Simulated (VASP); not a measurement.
Crystal: CuF2.

```
Cu F
1.0
     2.93669    0.00000    0.00000
    -1.46835    2.54325    0.00000
     0.00000    0.00000    4.73749
Cu F
1 2
Direct
  0.00000 0.00000 0.00000
  0.33333 0.66667 0.25200
  0.66667 0.33333 0.74800
```

The cell comes from a database or a generator and needn't be the stable form of this composition.

```yaml
Program: VASP 6.6.1
Task: relaxation of cell and atoms
Functional: BLYP
Potentials_or_basis: VASP PAW PBE potentials, release 64 (Cu, F)
Cutoff: 600 eV
k_mesh: 10 × 10 × 6
Occupations: fermi-dirac, width 0.05 eV
Spin: no spin polarisation
```

At the start: pressure 4.9 GPa; volume 11.79 Å³/atom.

**Question.** How do energy, volume and symmetry change on relaxing?

**Answer.** Over 34 steps the energy falls by 156.7 meV/atom and the volume is 14.68 Å³/atom (+24.5 %); space group P-3m1 (No. 164, to 0.05 Å).

The path:
| step | energy change (eV) | largest force (eV/Å) | pressure (GPa) | volume (Å³) |
| --- | --- | --- | --- | --- |
| 1 | 0.0000 | 0.7564 | 4.92 | 35.38 |
| 2 | -0.2005 | 0.8555 | 1.03 | 37.23 |
| 3 | -0.3488 | 0.7992 | -6.37 | 41.50 |
| 4 | -0.3561 | 0.8455 | -4.92 | 40.48 |
| 5 | -0.4470 | 0.0047 | 0.48 | 38.89 |
| 6 | -0.4476 | 0.0738 | 0.14 | 39.00 |
| 7 | -0.4498 | 0.0588 | 0.30 | 39.11 |
| 8 | -0.4531 | 0.0280 | 0.75 | 39.31 |
| 9 | -0.4540 | 0.0371 | 1.85 | 39.70 |
| 10 | -0.4545 | 0.0102 | 1.62 | 39.54 |
| 11 | -0.4554 | 0.0012 | 1.43 | 39.66 |
| 12 | -0.4577 | 0.0280 | 1.00 | 40.02 |
| 13 | -0.4607 | 0.0846 | 0.21 | 40.75 |
| 14 | -0.4615 | 0.1082 | 0.10 | 41.04 |
| 15 | -0.4621 | 0.1545 | -0.52 | 41.63 |
| 16 | -0.4619 | 0.1320 | -0.01 | 41.33 |
| 17 | -0.4620 | 0.1422 | -0.22 | 41.48 |
| 18 | -0.4631 | 0.1294 | -0.16 | 41.64 |
| 19 | -0.4657 | 0.0843 | -0.01 | 42.11 |
| 20 | -0.4687 | 0.0061 | 0.46 | 43.06 |
| 21 | -0.4650 | 0.2060 | 1.24 | 44.97 |
| 22 | -0.4689 | 0.0689 | 0.55 | 43.56 |
| 23 | -0.4689 | 0.0486 | 0.65 | 43.34 |
| 24 | -0.4698 | 0.0238 | 0.16 | 43.98 |
| 25 | -0.4698 | 0.0114 | -0.21 | 44.32 |
| 26 | -0.4698 | 0.0152 | -0.07 | 44.16 |
| 27 | -0.4698 | 0.0178 | -0.07 | 44.11 |
| 28 | -0.4698 | 0.0201 | 0.08 | 44.04 |
| 29 | -0.4698 | 0.0198 | 0.09 | 44.08 |
| 30 | -0.4699 | 0.0064 | 0.00 | 44.08 |
| 31 | -0.4699 | 0.0082 | -0.05 | 44.08 |
| 32 | -0.4699 | 0.0117 | -0.04 | 44.08 |
| 33 | -0.4700 | 0.0059 | 0.03 | 44.06 |
| 34 | -0.4700 | 0.0046 | 0.01 | 44.05 |

Final structure:
```cif
data_structure
_symmetry_space_group_name_H-M 'P 1'
_symmetry_Int_Tables_number 1
_cell_length_a 3.2257
_cell_length_b 3.2257
_cell_length_c 4.8881
_cell_angle_alpha 90.000
_cell_angle_beta 90.000
_cell_angle_gamma 120.000
_cell_volume 44.05
loop_
_atom_site_label
_atom_site_type_symbol
_atom_site_fract_x
_atom_site_fract_y
_atom_site_fract_z
_atom_site_occupancy
Cu1 Cu 0.00000 0.00000 0.00000 1
F1 F 0.33333 0.66667 0.18840 1
F2 F 0.66667 0.33333 0.81160 1
```

Caveat: the volume moved by over 15 % at a fixed basis, so the end points are rough; the PAW data sets were made with another functional, which shifts forces and pressure a little; an odd number of electrons without spin polarisation forces a metal; a magnetic or distorted state may lie lower; the run has no spin polarisation.

Run time: the BLYP cell relaxation behind this (3 atoms in its input) took 17 min of wall time on one MPI rank of AMD EPYC 9R45 (Zen 5). The command was `mpirun -np 1 vasp_std > vasp.out`. The host was shared, so the time is rough.
